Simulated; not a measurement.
## What a trial cell of Al₃Si₂I relaxes into

Computed with DFT PBE, scalar-relativistic, plane waves, PAW. Cutoff 420 eV, Gaussian smearing, Γ-centred meshes. Cell and atoms relax first on a coarse mesh, the cell is then made exact in the group found at 0.06 to 0.08 Å, and last on a converged mesh; the steps can't lower the symmetry of their start. No spin polarisation.

A trial structure of Al₃Si₂I was built thus: species swapped into a database cell of Ba2H3I (P-3m1, No. 164), with Si on the Ba sites and Al on the H sites. Lengths were set from tabulated atomic sizes, so they are only a guess.

```yaml
crystal:
  lattice:
    - [4.31295, 0.00000, 0.00000]
    - [-2.15647, 3.73512, 0.00000]
    - [0.00000, 0.00000, 7.71960]
  atoms:
    - { symbol: Al, position: [0.66667, 0.33333, 0.35610] }
    - { symbol: Al, position: [0.33333, 0.66667, 0.64390] }
    - { symbol: Al, position: [0.00000, 0.00000, 0.50000] }
    - { symbol: Si, position: [0.66667, 0.33333, 0.68472] }
    - { symbol: Si, position: [0.33333, 0.66667, 0.31528] }
    - { symbol: I, position: [0.00000, 0.00000, 0.00000] }
```

Formation energies are uncorrected and refer to the elements' standard structures at the same level.

Q: Where does the relaxation end?

A: The symmetry stays P-3m1 (No. 164). The volume per atom grows by 3.2 %, from 20.7 to 21.4 Å³. The shortest distance goes from 2.51 Å (Al–Si) to 2.55 Å (Al–Si). The ratio c/a of the conventional cell changes by a factor of 1.20. Conventional cell: a = 4.106 Å, c = 8.785 Å. Around Al on a site of symmetry 3m lie 3 Si at 2.55 Å, 3 Al at 3.18 Å and 3 I at 3.28 Å; Al on a site of symmetry -3m has 6 Si at 2.65 Å and 6 Al at 3.18 Å; Si is surrounded by 6 Al at 2.55–2.65 Å; around I lie 6 Al at 3.28 Å.

```
CELL_PARAMETERS angstrom
4.10634 0.00000 0.00000
-2.05317 3.55620 0.00000
0.00000 0.00000 8.78487
ATOMIC_POSITIONS crystal
Al 0.66667 0.33333 0.25831
Al 0.33333 0.66667 0.74169
Al 0.00000 0.00000 0.50000
Si 0.66667 0.33333 0.63583
Si 0.33333 0.66667 0.36417
I 0.00000 0.00000 0.00000
```

Q: Give its energy and gap.

A: The energy over the elements is +0.16 eV/atom and the gap on the 12×12×4 mesh of the 6-atom cell is 0 eV (a metal).

It can't be a ground state, since the elements alone are lower.

The last run used Gaussian smearing of 0.10 eV. Spin–orbit coupling, which can matter for I, is left out. The reference form of I is held partly by dispersion forces, which this level lacks. A structure relaxed within its symmetry needn't be a true minimum. Another cell of the same search, in Amm2, lies 137 meV/atom lower, so this cell isn't the stable form at this level.

Cost: 3 of the runs behind this (PBE cell relaxation; inputs of 6 atoms) took 16 s to 2 min of wall time each, on one thread of Arm Neoverse V2. Launch command: `dft run input.yaml --threads 1 --pin off --max-ram 2560MiB --backend cpu --events-out ev --progress --plain --runs-dir out`. The hosts were shared, and the program was a development build.
